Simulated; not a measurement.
Zone-centre phonons of Si3Hg: input and output

These are results of DFT PBE, scalar-relativistic, plane waves, PAW, not measurements.

It can be run as:
```bash
dft run input.yaml --threads 1 --pin off --backend cpu --events-out ev --progress --plain --runs-dir out  # memory cap (--max-ram) not shown
```

Input (bare energies are in eV):
```yaml
crystal:
  lattice:
    - [4.1639278424, 0.0, 0.0]
    - [0.0, 4.1639278424, 0.0]
    - [0.0, 0.0, 4.1639278424]
  atoms:
    - { symbol: Si, position: [0.0, 0.5, 0.5] }
    - { symbol: Si, position: [0.5, 0.0, 0.5] }
    - { symbol: Si, position: [0.5, 0.5, 0.0] }
    - { symbol: Hg, position: [0.0, 0.0, 0.0] }
basis:
  ecutwfc: 420
kpoints:
  mp_grid: { grid: [10, 10, 10] }
hamiltonian:
  xc: pbe
scf:
  occupations: { method: fermi_dirac, width: 0.15 }
output:
  eigenvalues: true
phonons:
  method: dfpt
  eigenvectors: true
```

The end of the output:
```
--- Phonons (Γ-DFPT): 3 representative perturbations + reference, on 216 of 1000 k-points (Σ response iterations 9) ---
  k mesh reduced under 8 symmetry operations, with k and −k counted as one. Each operation leaves every solved displacement unchanged or reverses it
  ASR residual: 2.026e-4 → 0.000e0 eV/Å²; symmetrization residual: 5.001e-6 eV/Å²
  ASR residual per site (eV/Å²): 3.39e-5 3.39e-5 3.39e-5 2.03e-4
  Γ frequencies (cm⁻¹): -169.24 -169.24 -169.24 -98.92 -98.92 -98.92 0.00 0.00 0.00 164.91 164.91 164.91
  non-analytic LO–TO correction: not included (Born effective charges unavailable; polar crystals: no LO–TO splitting at Γ)
```

Its imaginary modes show that this cell, built by swapping an element in a database structure, isn't a minimum of the energy. In a metal, frequencies and elastic constants depend on the k mesh and the smearing, soft modes and shear constants most. Spin–orbit coupling is left out, which can shift energies with elements as heavy as these.

Negative frequencies stand for imaginary ones: the cell is unstable against these modes.

Timing: the PBE phonon run behind this took 2.1 min (wall time) on one thread (processor not recorded). The program was a development build.
